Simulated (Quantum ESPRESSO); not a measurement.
# TiAs (F-43m) in Quantum ESPRESSO: notebook, part 3 of 5

Quantum ESPRESSO 7.5. Earlier steps stand in the parts before.

### 4 Phonons, PBE+D3(BJ)

Contents of pw.in:

```
&CONTROL
  calculation = 'scf'
  prefix = 'pwscf'
  outdir = './tmp'
  pseudo_dir = './pseudo'
  tprnfor = .true.
  tstress = .true.
  disk_io = 'low'
/
&SYSTEM
  ibrav = 0
  A = 4.07515537
  nat = 2
  ntyp = 2
  ecutwfc = 45
  ecutrho = 360
  nbnd = 15
  occupations = 'smearing'
  smearing = 'mv'
  degauss = 0.01469973
  vdw_corr = 'grimme-d3'
  dftd3_version = 4
  dftd3_threebody = .false.
/
&ELECTRONS
  conv_thr = 4d-10
  electron_maxstep = 120
  mixing_beta = 0.5
/
ATOMIC_SPECIES
Ti    47.8670 ti_pbe_v1.4.uspp.F.UPF
As    74.9216 as_pbe_v1.uspp.F.UPF
CELL_PARAMETERS alat
   0.0000000000    0.7071067820    0.7071067820
   0.7071067820    0.0000000000    0.7071067820
   0.7071067820    0.7071067820    0.0000000000
ATOMIC_POSITIONS alat
Ti     0.0000000000    0.0000000000    0.0000000000
As     1.0606601731    1.0606601731    1.0606601731
K_POINTS automatic
8 8 8 0 0 0
```

Contents of relax.in:

```
&CONTROL
  calculation = 'vc-relax'
  prefix = 'pwscf'
  outdir = './tmp'
  pseudo_dir = './pseudo'
  tprnfor = .true.
  tstress = .true.
  disk_io = 'low'
  nstep = 40
  forc_conv_thr = 0.0001
  etot_conv_thr = 1d-06
/
&SYSTEM
  ibrav = 0
  A = 4.07515537
  nat = 2
  ntyp = 2
  ecutwfc = 45
  ecutrho = 360
  nbnd = 15
  occupations = 'smearing'
  smearing = 'mv'
  degauss = 0.01469973
  vdw_corr = 'grimme-d3'
  dftd3_version = 4
  dftd3_threebody = .false.
/
&ELECTRONS
  conv_thr = 4d-10
  electron_maxstep = 120
  mixing_beta = 0.5
/
&IONS
  ion_dynamics = 'bfgs'
/
&CELL
  cell_dynamics = 'bfgs'
  press = 0
  press_conv_thr = 0.2
/
ATOMIC_SPECIES
Ti    47.8670 ti_pbe_v1.4.uspp.F.UPF
As    74.9216 as_pbe_v1.uspp.F.UPF
CELL_PARAMETERS alat
   0.0000000000    0.7071067820    0.7071067820
   0.7071067820    0.0000000000    0.7071067820
   0.7071067820    0.7071067820    0.0000000000
ATOMIC_POSITIONS alat
Ti     0.0000000000    0.0000000000    0.0000000000
As     1.0606601731    1.0606601731    1.0606601731
K_POINTS automatic
8 8 8 0 0 0
```

Contents of scf2.in:

```
&CONTROL
  calculation = 'scf'
  prefix = 'pwscf'
  outdir = './tmp'
  pseudo_dir = './pseudo'
  tprnfor = .true.
  tstress = .true.
  disk_io = 'low'
/
&SYSTEM
  ibrav = 0
  A = 4.02614786
  nat = 2
  ntyp = 2
  ecutwfc = 45
  ecutrho = 360
  nbnd = 15
  occupations = 'smearing'
  smearing = 'mv'
  degauss = 0.01469973
  vdw_corr = 'grimme-d3'
  dftd3_version = 4
  dftd3_threebody = .false.
/
&ELECTRONS
  conv_thr = 1d-13
  electron_maxstep = 120
  mixing_beta = 0.5
  startingpot = 'file'
  startingwfc = 'file'
/
ATOMIC_SPECIES
Ti    47.8670 ti_pbe_v1.4.uspp.F.UPF
As    74.9216 as_pbe_v1.uspp.F.UPF
CELL_PARAMETERS alat
   0.0000000000    0.7071067806    0.7071067806
   0.7071067806    0.0000000000    0.7071067806
   0.7071067806    0.7071067806    0.0000000000
ATOMIC_POSITIONS alat
Ti     0.0000000000    0.0000000000    0.0000000000
As     1.0606601709    1.0606601709    1.0606601709
K_POINTS automatic
8 8 8 0 0 0
```

Contents of d3hess.in:

```
&INPUT
  prefix = 'pwscf'
  outdir = './tmp'
  step = 0.001
/
```

Contents of ph.in:

```
phonons of TiAs
&INPUTPH
  prefix = 'pwscf'
  outdir = './tmp'
  tr2_ph = 1d-18
  fildyn = 'dyn'
  niter_ph = 90
  alpha_mix(1) = 0.4
/
0.0000000000 0.0000000000 0.0000000000
```

Contents of dynmat.in:

```
&INPUT
  fildyn = 'dyn'
  asr = 'crystal'
  filout = 'dynmat.disp'
  fileig = 'dynmat.eig'
/
```

Potentials or basis: GBRV 1.5 PBE.

Command:

```console
OMP_NUM_THREADS=1 pw.x -in pw.in > pw.out
OMP_NUM_THREADS=1 pw.x -in relax.in > relax.out
OMP_NUM_THREADS=1 pw.x -in scf2.in > scf2.out
OMP_NUM_THREADS=1 d3hess.x -in d3hess.in > d3hess.out
OMP_NUM_THREADS=1 ph.x -in ph.in > ph.out
OMP_NUM_THREADS=1 dynmat.x -in dynmat.in > dynmat.out
```

pw.out:

```text
This program is part of the open-source Quantum ESPRESSO suite
     for quantum simulation of materials; please cite
[... 9 lines left out ...]
     --------------------
     sticks:   dense  smooth     PW     G-vecs:    dense   smooth      PW
     Sum        1483     745    223                37309    13323    2229

     Using Slab Decomposition

     bravais-lattice index     =            0
     lattice parameter (alat)  =       7.7009  a.u.
     unit-cell volume          =     322.9343 (a.u.)^3
     number of atoms/cell      =            2
     number of atomic types    =            2
     number of electrons       =        17.00
     number of Kohn-Sham states=           15
     kinetic-energy cutoff     =      45.0000  Ry
     charge density cutoff     =     360.0000  Ry
     scf convergence threshold =      4.0E-10
     mixing beta               =       0.5000
     number of iterations used =            8  plain     mixing
     Exchange-correlation= SLA  PW   PBE  PBE
                           (   1   4   3   4   0   0   0)

     celldm(1)=   7.700928  celldm(2)=   0.000000  celldm(3)=   0.000000
     celldm(4)=   0.000000  celldm(5)=   0.000000  celldm(6)=   0.000000

     crystal axes: (cart. coord. in units of alat)
               a(1) = (   0.000000   0.707107   0.707107 )
               a(2) = (   0.707107   0.000000   0.707107 )
               a(3) = (   0.707107   0.707107   0.000000 )

     reciprocal axes: (cart. coord. in units 2 pi/alat)
               b(1) = ( -0.707107  0.707107  0.707107 )
               b(2) = (  0.707107 -0.707107  0.707107 )
               b(3) = (  0.707107  0.707107 -0.707107 )

     PseudoPot. # 1 for Ti read from file:
     ti_pbe_v1.4.uspp.F.UPF
     Pseudo is Ultrasoft + core correction, Zval = 12.0
     Generated by new atomic code, or converted to UPF format
     Using radial grid of  851 points,  6 beta functions with:
                l(1) =   0
                l(2) =   0
                l(3) =   1
                l(4) =   1
                l(5) =   2
                l(6) =   2
     Q(r) pseudized with  6 coefficients,  rinner =    1.000   1.000   1.000
                                                       1.000   1.000

[... 25 lines left out ...]

     --------------------------------------------
     DFT-D3 Dispersion Correction (no 3-body):
     --------------------------------------------
       Reference C6 values for interpolation:

         atom   Coordination number   C6
         Ti         0.000          2723.84
         Ti         1.830           604.00
         Ti         3.868           643.18
         As         0.000           525.90
         As         0.989           508.38
         As         1.979           482.50
         As         2.971           448.57

       Values used:

         atom   Coordination number  R0_AB[au]  C6      C8
         Ti         4.479            3.557    643.18  76289.64
         As         4.241            3.461    448.57  34550.01

         Molecular C6 ( Ry / a.u.^6 ) =      2158.84

     number of k points=    29  Marzari-Vanderbilt smearing, width (Ry)=  0.0147
                       cart. coord. in units 2pi/alat
        k(    1) = (   0.0000000   0.0000000   0.0000000), wk =   0.0039062
        k(    2) = (   0.0883883   0.0883883  -0.0883883), wk =   0.0312500
        k(    3) = (   0.1767767   0.1767767  -0.1767767), wk =   0.0312500
        k(    4) = (   0.2651650   0.2651650  -0.2651650), wk =   0.0312500
        k(    5) = (  -0.3535534  -0.3535534   0.3535534), wk =   0.0156250
        k(    6) = (   0.1767767   0.0000000   0.0000000), wk =   0.0234375
[... 21 lines left out ...]
        k(   28) = (  -0.7071068   0.1767767   0.0000000), wk =   0.0468750
        k(   29) = (  -0.7071068   0.3535534   0.0000000), wk =   0.0234375

     Dense  grid:    37309 G-vectors     FFT dimensions: (  48,  48,  48)

     Smooth grid:    13323 G-vectors     FFT dimensions: (  36,  36,  36)

     Check: negative core charge=   -0.000005

     Initial potential from superposition of free atoms

     starting charge      15.9997, renormalised to      17.0000

     negative rho (up, down):  6.908E-04 0.000E+00
     Starting wfcs are   14 randomized atomic wfcs +    1 random wfcs

     Self-consistent Calculation

     iteration #  1     ecut=    45.00 Ry     beta= 0.50
     Davidson diagonalization with overlap
     ethr =  1.00E-02,  avg # of iterations =  4.5

     negative rho (up, down):  8.717E-04 0.000E+00
[... 94 lines left out ...]
     iteration # 12     ecut=    45.00 Ry     beta= 0.50
     Davidson diagonalization with overlap
     ethr =  8.55E-12,  avg # of iterations =  1.2

     negative rho (up, down):  5.011E-04 0.000E+00

     End of self-consistent calculation

          k = 0.0000 0.0000 0.0000 (  1639 PWs)   bands (ev):

   -50.2119 -26.4644 -26.4644 -26.4644  -4.0655   4.8943   4.8943   4.8943
     7.7978   7.7978  10.2581  11.9319  11.9319  11.9319  14.7731
[... 138 lines left out ...]
   -50.2095 -26.4882 -26.4794 -26.4749  -2.8396   4.0103   4.3781   5.4358
     6.8247   7.7169   8.2809   8.7440   9.5328  14.2442  16.4704

     the Fermi energy is     7.4041 ev

!    total energy              =    -159.62441980 Ry
     estimated scf accuracy    <          9.7E-11 Ry
     smearing contrib. (-TS)   =      -0.00045135 Ry
     internal energy E=F+TS    =    -159.62396845 Ry

     The total energy is F=E-TS. E is the sum of the following terms:
     one-electron contribution =     -67.44707955 Ry
     hartree contribution      =      37.47354809 Ry
     xc contribution           =     -49.60780276 Ry
     ewald contribution        =     -79.98287626 Ry
     DFT-D3 Dispersion         =      -0.05975796 Ry

     convergence has been achieved in  12 iterations

     negative rho (up, down):  5.011E-04 0.000E+00

     Forces acting on atoms (cartesian axes, Ry/au):

     atom    1 type  1   force =    -0.00000000    0.00000000    0.00000000
     atom    2 type  2   force =     0.00000000   -0.00000000   -0.00000000

     Total force =     0.000000     Total SCF correction =     0.000000

     Computing stress (Cartesian axis) and pressure

     negative rho (up, down):  5.011E-04 0.000E+00
          total   stress  (Ry/bohr**3)                   (kbar)     P=      -27.28
  -0.00018545   0.00000000  -0.00000000          -27.28        0.00       -0.00
  -0.00000000  -0.00018545  -0.00000000           -0.00      -27.28       -0.00
  -0.00000000  -0.00000000  -0.00018545           -0.00       -0.00      -27.28

=------------------------------------------------------------------------------=
   JOB DONE.
=------------------------------------------------------------------------------=
```

Run time: 5.1 min. Hardware: 1 thread of Intel Xeon Platinum 8488C (Sapphire Rapids), shared host; peak memory 0.18 GiB.

Results:

```
Free energy                            : -2171.8157 eV
Relaxed volume                         : 23.07 Å³/atom
Relaxed cell                           : a = 4.026 Å, b = 4.026 Å, c = 4.026 Å, α = 60.00°, β = 60.00°, γ = 60.00°
Space group after relaxing (to 0.05 Å) : F-43m (No. 216)
Pressure after relaxing                : 0.0 GPa
Band gap on the k mesh                 : none (metal or under the smearing width)
Highest phonon frequency at Γ          : 292 cm⁻¹
```

The path:
```tsv
step	energy change (eV)	largest force (eV/Å)	pressure (GPa)	volume (Å³)
1	0.0000	0.0000	-2.73	47.85
2	-0.0092	0.0000	-1.73	47.19
3	-0.0149	0.0000	-0.10	46.21
4	-0.0150	0.0000	0.00	46.15
5	-0.0150	0.0000	0.00	46.15
```

Final structure:
```yaml
crystal:
  lattice:
    - [0.00000, 2.84692, 2.84692]
    - [2.84692, 0.00000, 2.84692]
    - [2.84692, 2.84692, 0.00000]
  atoms:
    - { symbol: Ti, position: [0.00000, 0.00000, 0.00000] }
    - { symbol: As, position: [0.75000, 0.75000, 0.75000] }
```

Levels at points of the mesh, in eV from the Fermi level:
```
             k point  band 4  band 5  band 6  band 7  band 8  band 9  band 10  band 11  band 12  band 13
  (0.00, 0.00, 0.00)  -33.81  -11.60   -2.58   -2.58   -2.58    0.42     0.42     3.03     4.76     4.76
 (0.00, 0.00, -0.50)  -33.81  -10.62   -4.23   -2.30   -2.30    0.63     0.63     0.77     2.93     2.93
(0.00, -0.50, -0.50)  -33.82  -10.29   -4.30   -1.84   -1.84   -0.62     0.91     0.95     1.28     1.28
```

Phonon frequencies in cm⁻¹ (negative: imaginary):
| q point | frequencies |
| --- | --- |
| (0.000, 0.000, 0.000) | -2 -2 -2 292 292 292 |

Optical modes at Γ, degenerate ones joined:
| cm⁻¹ | components | symmetry | active in |
| --- | --- | --- | --- |
| 292 | 3 | T2 | IR and Raman |

Caveat: pairwise dispersion overbinds metals, which lowers pressure and volume.

(Continued in part 4 of 5.)
